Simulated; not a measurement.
A crystal relaxed with r2SCAN has space group P-4m2 (No. 115) and a = 3.382 Å, c = 4.700 Å.

| atom | site | x | y | z |
| --- | --- | --- | --- | --- |
| Zn | 1a | 0.0000 | 0.0000 | 0.0000 |
| N | 2g | 0.0000 | 0.5000 | 0.2448 |
| Xx | 1c | 0.5000 | 0.5000 | 0.5000 |

r2SCAN gives a direct gap of 0.32 eV at Γ. The HSE06 gap is direct at Γ: 1.09 eV. Meshes: r2SCAN 8×8×6, HSE06 6×6×4.

Task: Which element is Xx?
A. Si
B. Pb
C. Ge
D. Sn

Result: D. Xx is Sn: an ordered 4-atom cell of ZnSnN2 on the zincblende lattice (P-4m2). Around Zn lie 4 N at 2.05 Å; around N lie 2 Zn at 2.05 Å and 2 Sn at 2.07 Å; around Sn lie 4 N at 2.07 Å.

Simulation only: spin-unpolarised, and no claim that this is the phase found in nature.

No spin-orbit coupling is included; it can move band edges with weight on the heavy atoms by tenths of an eV.

The meshes of the hybrids are coarse, so their gaps aren't converged to the digits shown.

Time and hardware: 7 timed runs behind this (inputs of 4 atoms) needed 5.6 s to 1.8 min of wall time each (median 30 s), on 2 threads of Arm Neoverse V1. The hosts were shared with other jobs. The program was a development build.
